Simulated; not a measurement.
33S NMR of the central transition in CdS under strain

Cell: an entry of the Crystallography Open Database (COD), relaxed with PBE at fixed cell and then changed (z compressed by 2 %, ions relaxed).

```xyz
2
Lattice="0.0000 2.9165 2.8582 2.9165 0.0000 2.8582 2.9165 2.9165 0.0000" Properties=species:S:1:pos:R:3 pbc="T T T"
Cd    0.0000    0.0000    0.0000
S     1.4583    1.4583    1.4291
```

Atoms are numbered from 1 in the order listed; like atoms form one site, named after its first atom.

The numbers come from a DFT calculation (PBE, plane waves and PAW, scalar-relativistic, 420 eV cutoff, Γ-centred 13×13×13 k-points, Fermi–Dirac smearing 0.02 eV).

33S has I = 3/2 and Q = -69.40 mb (Pyykkö 2018); at 21.1 T its Larmor frequency is ν₀ = 69.0 MHz. Only the quadrupole interaction is simulated: positions count from each site's isotropic chemical shift, and J coupling is left out, as are shift anisotropy and dipolar coupling, which fast spinning averages.

Simulated pattern of one S site (fast magic-angle spinning, Gaussian broadening 0.02 kHz):

offset (kHz), height and a bar:
```
  -0.3921          0 
  -0.3806          2 #
  -0.3691          5 #
  -0.3575          6 ##
  -0.3460          6 ##
  -0.3344          6 ##
  -0.3229          6 ##
  -0.3113          6 ##
  -0.2998          7 ##
  -0.2882          7 ##
  -0.2767          7 ##
  -0.2651          7 ##
  -0.2536         13 ####
  -0.2420         45 #############
  -0.2305         81 ########################
  -0.2189         70 #####################
  -0.2074         54 ################
  -0.1958         48 ##############
  -0.1843         44 #############
  -0.1727         43 #############
  -0.1612         42 #############
  -0.1496         42 ############
  -0.1381         42 #############
  -0.1265         44 #############
  -0.1150         46 ##############
  -0.1035         50 ###############
  -0.0919         55 #################
  -0.0804         67 ####################
  -0.0688         92 ############################
  -0.0573        100 ##############################
  -0.0457         42 #############
  -0.0342          4 #
```

**Question.** Which |C_Q| and η does the pattern imply?

**Answer.** The pattern spans 0.323 kHz before broadening and its centre of gravity is at -0.151 kHz, which fixes P_Q; the places of the horns and steps fix η. That gives P_Q = 0.645 MHz, |C_Q| = 0.645 MHz and η = 0.00. The sign of C_Q can't be read from the pattern.

An axis of threefold or higher order runs through S, so V_zz lies along it and η is zero.

Without spin–orbit coupling (the program notes it for Cd) the gradients can shift by some per cent, and by up to a factor of two, as the program warns.

The relaxation (1 step) took 11 s of wall time (11 s of CPU time) and 0.58 GiB at its peak, on 1 thread of Intel Xeon Platinum 8375C CPU @ 2.90GHz (Ice Lake) (x86_64; 16 cores open to the job, memory cap 3.0 GiB, no GPU), a shared host with a load of 0.6 a core.
